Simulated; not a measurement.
Structure search: one La2AlF candidate

The calculation used DFT PBE, scalar-relativistic, plane waves, PAW. Cutoff 420 eV, Gaussian smearing, Γ-centred meshes. Cell and atoms relax first on a coarse mesh and then on a finer one. In between, the cell is made exact in the group found at 0.06 Å. In metals the finer mesh still leaves noise of several meV/atom or more. The steps can't lower the symmetry of their start. No spin polarisation.

A trial structure of La2AlF was built thus: random cell by space group and Wyckoff sites (Fd-3m, No. 227). The dimensions are guesses.

```
La Al F
1.0
     0.00000    4.77064    4.77064
     4.77064    0.00000    4.77064
     4.77064    4.77064    0.00000
La Al F
4 2 2
Direct
  0.62500 0.62500 0.62500
  0.62500 0.62500 0.12500
  0.62500 0.12500 0.62500
  0.12500 0.62500 0.62500
  0.00000 0.00000 0.00000
  0.25000 0.25000 0.25000
  0.75000 0.75000 0.75000
  0.50000 0.50000 0.50000
```

Energies over the elements count from the elements' standard structures at the same level (F₂ as a molecule), with no fitted energy shifts.

Question: Which structure results?

Answer: The symmetry stays Fd-3m (No. 227). The volume per atom grows by 39.6 %, from 27.1 to 37.9 Å³. The shortest distance goes from 2.07 Å (La–F) to 2.31 Å (La–F). The energy falls by about 0.56 eV/atom (the start's value is from the coarse mesh). Conventional cell: a = 10.664 Å. La has 2 F at 2.31 Å, 6 La at 3.77 Å and 6 Al at 4.42 Å; Al has 12 La at 4.42 Å, 4 Al at 4.62 Å and 4 F at 4.62 Å; F is surrounded by 4 La at 2.31 Å, 4 Al at 4.62 Å and 4 F at 4.62 Å.

```cif
data_structure
_symmetry_space_group_name_H-M 'P 1'
_symmetry_Int_Tables_number 1
_cell_length_a 7.5409
_cell_length_b 7.5409
_cell_length_c 7.5409
_cell_angle_alpha 60.000
_cell_angle_beta 60.000
_cell_angle_gamma 60.000
_cell_volume 303.22
loop_
_atom_site_label
_atom_site_type_symbol
_atom_site_fract_x
_atom_site_fract_y
_atom_site_fract_z
_atom_site_occupancy
La1 La 0.62500 0.62500 0.62500 1
La2 La 0.62500 0.62500 0.12500 1
La3 La 0.62500 0.12500 0.62500 1
La4 La 0.12500 0.62500 0.62500 1
Al1 Al 0.00000 0.00000 0.00000 1
Al2 Al 0.25000 0.25000 0.25000 1
F1 F 0.75000 0.75000 0.75000 1
F2 F 0.50000 0.50000 0.50000 1
```

Question: How does it come out in energy, and is it a metal?

Answer: The energy over the elements is −0.41 eV/atom and the gap on the 6×6×6 mesh of the 8-atom cell is 0 eV (a metal).

The last run used Gaussian smearing of 0.10 eV. The cell is a metal run without spin; a magnetic state may lie lower. Symmetry constrained the relaxation, so the result can be a saddle point. Another cell of La2AlF relaxed alike, in P-3m1, lies 0.87 eV/atom lower, so this cell isn't the stable form at this level.

Wall times, where recorded: PBE single point (8 atoms), 7.3 s; PBE cell relaxation (3 runs, 4 to 8 atoms), 62 s to 2.3 min each. They ran on one thread of Intel Xeon at 2.7 GHz. Launch command: `dft run input.yaml --threads 1 --pin off --max-ram 2560MiB --backend cpu --events-out ev --progress --plain --runs-dir out`. Each time covers all that its run computed. The hosts were shared, so the times are rough. The program was a development build.
